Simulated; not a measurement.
A generator proposed this cell of NaTi2O4.

```
Na Ti O
1.0
     4.36395    0.00000    0.00000
     0.00000    4.36395    0.00000
     0.00000    0.00000    4.70406
Na Ti O
1 2 4
Cartesian
  2.1820 2.1820 2.3520
  0.0000 0.0000 2.3520
  2.1820 2.1820 0.0000
  0.0000 2.1820 0.7552
  2.1820 0.0000 0.7552
  0.0000 2.1820 3.9488
  2.1820 0.0000 3.9488
```

Theory: DFT PBE, scalar-relativistic, plane waves, PAW. Cutoff 420 eV; k points 4×4×4 on the computed 7-atom cell (Γ-centred); Gaussian smearing, width 0.10 eV; collinear spin from starting moments 0.0 1.0 1.0 0.0 0.0 0.0 0.0 μB.

Formation energies are uncorrected and refer to the elements' standard structures at the same level (O₂ as a molecule).

Q: Estimate its pressure, forces and energy as it stands.

A: The pressure is -2.6 GPa (the mean over three directions, positive in compression), the largest force is 4.26 eV/Å, and the energy is −0.37 eV/atom against the elements. The shortest distance is 1.51 Å.

Q: How much does it gain on relaxing, and where does it end?

A: Relaxing gains about 1.6 eV/atom (the start's value is from the coarse mesh, so the gain is rough) in 15 ionic steps and ends at −2.02 eV/atom on the finer mesh. The symmetry stays P4/mmm (No. 123). The volume per atom shrinks by 25.8 %, from 12.8 to 9.5 Å³. The shortest distance goes from 1.51 Å (O–O) to 2.21 Å (Ti–O). The ratio c/a of the conventional cell changes by a factor of 1.31. Conventional cell: a = 3.608 Å, c = 5.105 Å. Around Na lie 8 O at 2.21 Å and 6 Ti at 2.55 Å; around Ti on its first site lie 8 O at 2.21 Å and 4 Na at 2.55 Å; around O lie 4 Ti at 2.21 Å, 2 Na at 2.21 Å and 6 O at 2.54–2.56 Å; 1 more site not described.

The last run used collinear spin, a 10×10×8 mesh (in the run's order of axes) for its 7-atom cell and Gaussian smearing of 0.10 eV. No Hubbard U is applied to the open shell of Ti. The magnetic state reached may not be the lowest. The relaxation can't lower the symmetry of the start. A structure relaxed within its symmetry needn't be a true minimum. Another cell of NaTi2O4 relaxed alike, in R-3m, lies 231 meV/atom lower, so this cell isn't the stable form at this level.

Wall times with 7 atoms in the input, where recorded: PBE single point, 15 s; PBE cell relaxation (4 runs), 25 s to 3.8 min each. They ran on one thread of Arm Neoverse V2. Launch command: `dft run input.yaml --threads 1 --pin off --max-ram 2560MiB --backend cpu --events-out ev --progress --plain --runs-dir out`. The times give a sense of scale, and aren't a controlled comparison. The hosts were shared, and the program was a development build.
